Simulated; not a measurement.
An input:

```yaml
crystal:
  lattice:
    - [5.7063361777, 0.0, 0.0]
    - [0.0, 5.7063361777, 0.0]
    - [0.0, 0.0, 5.7063361777]
  atoms:
    - { symbol: Cd, position: [1.0, 0.0, 1.0] }
    - { symbol: Cd, position: [0.5, 0.5, 0.5] }
    - { symbol: Cd, position: [0.25, 1.0, 0.5] }
    - { symbol: Cd, position: [0.75, 1.0, 0.5] }
    - { symbol: Cd, position: [0.5, 0.25, 0.0] }
    - { symbol: Cd, position: [0.5, 0.75, 1.0] }
    - { symbol: Cd, position: [0.0, 0.5, 0.25] }
    - { symbol: Cd, position: [0.0, 0.5, 0.75] }
hamiltonian:
  xc: pbe
  pseudopotentials:
    kind: paw
    paw:
      Cd: "pseudopotentials/Cd.paw"
basis:
  ecutwfc: 420
  fft_grid_basis: typed
kpoints:
  mp_grid: { grid: [6, 6, 6], shift: [0, 0, 0] }
magnetization:
  spin_polarized: false
scf:
  occupations: { method: fermi_dirac, width: 0.1 }
```

Terminal output

```
Engine: dft, x86_64-unknown-linux-gnu
Pseudopotentials: kind: paw
Pseudopotential: Cd, paw, valence charge 20, recommended cutoff 420 eV (normal) 
Functional definition: PBE
  parameter kappa = 0.804
  parameter beta = 0.06672455060314922
  exchange = pbe_x(kappa = kappa, mu = beta*pi^2/3)
  correlation = pbe_c(beta = beta)
Crystal: 8 atoms, lattice volume = 185.811 Å³
Basis set: ecut = 420 eV, 3695 PW (Γ)
Bands: 90, of which v1, the nominal top of the filled ones, is band 80 counted from 1 (79 counted from 0)
Symmetry: 48 space group operations
Space group: Pm-3n (ITA 223), of the structure as read, at distance tolerance 5.7e-5 Å
k-points: 20 of 216
Non-local potential: Cd, projectors of the file, l = 0: 3, l = 1: 2, l = 2: 2, l = 3: 1
PAW form: soft (Blöchl's): semilocal exchange-correlation on the pseudo side does not see the compensation charge
PAW one-centre angular grid: Cd, 590 points (default); XC on 64 Gauss nodes
Initial density: superposition of atomic densities (neutral atoms: chi_scale 0, normalization atom), corrected by the library's trained network
Initial wavefunctions: pseudopotential atomic-orbital guess
Functional: x = pbe(κ = 0.804, μ = 0.2195149727645171), c = pbe(β = 0.06672455060314922)
SCF iter   1: F=—  HF=-66035.441206 eV  |F-HF|=—  |Δ(HF+E_count)|=         —  Δρ=5.37e-4  dr2=4.84e-4  ethr=1.77e-3  ⟨swp⟩=5.2  Hψ=5816  notcnv=0  defer=7
SCF iter   2: F=—  HF=-66035.443147 eV  |F-HF|=—  |Δ(HF+E_count)|=   1.94e-3  Δρ=3.21e-4  dr2=1.81e-4  ethr=3.03e-7  ⟨swp⟩=2.9  Hψ=3776  notcnv=0  defer=8
SCF iter   3: F=—  HF=-66035.443209 eV  |F-HF|=—  |Δ(HF+E_count)|=   6.22e-5  Δρ=9.16e-5  dr2=2.23e-5  ethr=1.13e-7  ⟨swp⟩=2.5  Hψ=2682  notcnv=0  defer=8
SCF iter   4: F=—  HF=-66035.443228 eV  |F-HF|=—  |Δ(HF+E_count)|=   1.91e-5  Δρ=3.02e-5  dr2=2.49e-6  ethr=1.40e-8  ⟨swp⟩=2.4  Hψ=2600  notcnv=0  defer=8
SCF iter   5: F=—  HF=-66035.443228 eV  |F-HF|=—  |Δ(HF+E_count)|=   1.80e-8  Δρ=1.48e-5  dr2=3.12e-7  ethr=1.56e-9  ⟨swp⟩=2.0  Hψ=3186  notcnv=0  defer=8
SCF iter   6: F=-66035.443228 eV  HF=-66035.443228 eV  |F-HF|=1.09e-8  |Δ(HF+E_count)|=   5.27e-8  Δρ=3.65e-6  dr2=3.23e-8  ethr=6.25e-11  ⟨swp⟩=2.9  Hψ=3832  notcnv=0
SCF 1 converged in 6 iterations: F = -66035.443228 eV  dr2 = 3.23e-8
SCF converged after 6 iterations
Free energy (F): -66035.443228 eV
Harris-Foulkes:  -66035.443228 eV  (|F-HF|=1.09e-8)
Internal energy: -66035.331792 eV  (E = F + TS)
E sigma→0 (E₀):  -66035.387510 eV
Entropy (-TS):   -0.111436 eV (-13.929 meV/atom)
Fermi energy:    13.270206 eV
--- Per-component energies (eV) ---
  E_band       = -3342.449707
  E_kinetic    = 4036.727956
  E_local      = -24419.640638  (includes V_loc(G=0)·N_el)
  E_nonlocal   = 256.978341
  E_hartree    = 11433.668788
  E_xc         = -1415.365915
  E_vxc        = -1775.034999  (∫ρ·V_xc dr)
  E_paw        = -32657.660745  (= ΣΔE_a)
  E_vpaw       = -4308.814429  (= ΣTr[D̂ρ^β])
  E_aug_tail   = 0.000110  (compensation charges beyond the density's cutoff)
  E_ewald      = -23270.039689
  E_smearing   = -0.111436  (= −TS)
  E_closure    = -0.000000  (closes the sum)
  Σ components = -66035.443228   (vs F -66035.443228, Δ=0.00e0)
```

Time and hardware: the run behind this (8 atoms in its input) took 8.3 s of wall time on 2 threads (processor not recorded). The program was a development build.
